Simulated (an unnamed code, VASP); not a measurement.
## Mn in VASP and in the unnamed code

```
Mn
1.0
     2.45165    0.00000    0.00000
    -1.22583    2.12320    0.00000
     0.00000    0.00000    3.96485
Mn
2
Direct
  0.00000 0.00000 0.00000
  0.33333 0.66667 0.50000
```

The cell was built by a generator and needn't be a form met in nature.

Alike in both runs: functional PBEsol; k mesh 21 × 21 × 10; occupations gaussian, width 0.1 eV; no spin polarisation.

The unnamed code relaxed the structure, and its values are those at the end. VASP's run is a single point on that final structure, the one shown.

|  | VASP | unnamed code |
| --- | --- | --- |
| version | VASP 6.6.1 | unnamed code |
| potentials or method | VASP PAW PBE potentials, release 64 (Mn_pv) | scalar-relativistic, plane waves, PAW |
| plane-wave cutoff (eV) | 520 | 420 |
| valence electrons in the cell | 26 | 30 |

```tsv
	VASP	unnamed code	unnamed code less VASP
gap on the k mesh at the Fermi level (eV)	none	none	-
pressure (GPa)	-0.1	0.0	+0.07
```

A gap of «none» marks a metal or a gap that the smearing closes. The two sets of potentials don't hold the same shells in valence.

Caveats: the PAW data sets were made with another functional, which shifts forces and pressure a little (VASP); the run has no spin polarisation. Spin polarisation is off, so any magnetic state and its effect on volume and gap are missing.

Time and hardware:

|  | VASP | unnamed code |
| --- | --- | --- |
| wall time | not given | 14 s |
| run on | 1 core | 2 threads |
| processor | AMD EPYC 9R45 (Zen 5) | Arm Neoverse V2 |
| launch command | `mpirun -np 1 vasp_std > vasp.out` | `dft run input.yaml --threads 2 --pin off --max-ram 4096MiB --backend cpu --events-out ev --progress --plain --runs-dir out` |

Each time is that of a single run on a shared host, so it is rough. The unnamed code's time covers its whole relaxation, of 4 steps. The unnamed code was a development build. These times show the scale of the cost.
